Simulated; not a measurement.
Two states of Sc₃FeC₄

```
Fe Sc C
1.0
     0.04662    4.28451   -0.08842
     3.53167    0.03585   -0.00298
     1.79449    2.28222   -6.18531
Fe Sc C
1 3 4
Cartesian
  3.6026 6.5120 -6.2024
  0.0932 2.1167 -0.1036
  3.5442 4.3111 -2.3360
  1.8573 2.2742 -3.8406
  3.5992 3.6988 -4.7226
  3.6116 5.1422 -4.6935
  1.7593 2.9415 -1.6320
  1.7853 1.3899 -1.5864
```

The numbers come from plane-wave PAW DFT: PBE, with U_eff = 5.81 eV on Fe d (all-electron-ortho-atomic projectors), 420 eV, 5×5×3 Γ-centred k points, tetrahedron occupations. Nothing was relaxed.

State A: Fe1 up (collinear spin). State B: no moments (no spin polarisation).

Compare the two self-consistent states.

State A is lower by 160.3 meV an atom at zero smearing.

```
state  free energy (meV/atom)  largest moment in a small sphere (μB)  net moment (μB/cell)  gap on mesh (eV)  pressure (GPa)  largest force (eV/Å)
    A                     0.0                                   2.87                  3.03             metal             3.6                  2.55
    B                   160.3                                   0.00                  0.00             metal            -3.3                  3.09
```

Origin: a strained cell with displaced atoms, so it need not be a known compound. Caveats: empty levels are not fully converged; the k mesh is coarse if the cell is a metal; atoms or cell far from equilibrium; forces and stress under tetrahedra may miss the slope of the energy.

Of two timed runs behind this (inputs of 8 atoms), the shorter needed 26 s of wall time and the longer 71 s, on one thread (processor not recorded). The program was a development build.
